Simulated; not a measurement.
Two states of BaCrF₆

```xyz
8
Lattice="3.8139 2.0589 2.2879 -3.7310 1.9014 2.3003 -0.0949 -4.1253 2.4408" Properties=species:S:1:pos:R:3 pbc="T T T"
Ba    0.0357   -0.0324    3.5088
F    -2.3595    1.1637    3.2197
F    -0.0268   -2.6867    3.3475
F     2.4229    1.3522    3.2468
F     2.2865   -1.3586    3.7627
F    -2.4824   -1.3855    3.7263
F    -0.1170    2.5320    3.6563
Cr    3.6149   -2.0069    4.6550
```

Single point with r2SCAN. Cutoff 500 eV, PAW datasets, 4×4×4 (shifted by 0, 0.5, 0 steps) k mesh, fermi-dirac filling (width 0.1 eV).

State A: Cr8 up (collinear spin). State B: no moments (no spin polarisation).

Question: Compare the two self-consistent states.

Answer: State A is lower by 199.1 meV an atom at zero smearing; in free energy at this smearing B lies +179.5 meV an atom from A.

| state | free energy (meV/atom) | largest moment in a small sphere (μB) | net moment (μB/cell) | gap on mesh (eV) | pressure (GPa) | largest force (eV/Å) |
| --- | --- | --- | --- | --- | --- | --- |
| A | 0.0 | 1.51 | 2.00 | 0.69 | 6.9 | 3.27 |
| B | 179.5 | 0.00 | 0.00 | metal | 6.3 | 3.59 |

Origin: a strained cell with displaced atoms, so it need not be a known compound. Caveats: an odd or shifted mesh can miss the band edges, so this level's true gap may be smaller; atoms or cell far from equilibrium; the Fermi level lies in a narrow band between gaps, which spin or distortion may split; the k mesh is coarse if the cell is a metal.

Timing: of two timed runs behind this (inputs of 8 atoms), the shorter took 72 s of wall time and the longer 2.9 min, on one thread (processor not recorded). The program was a development build.
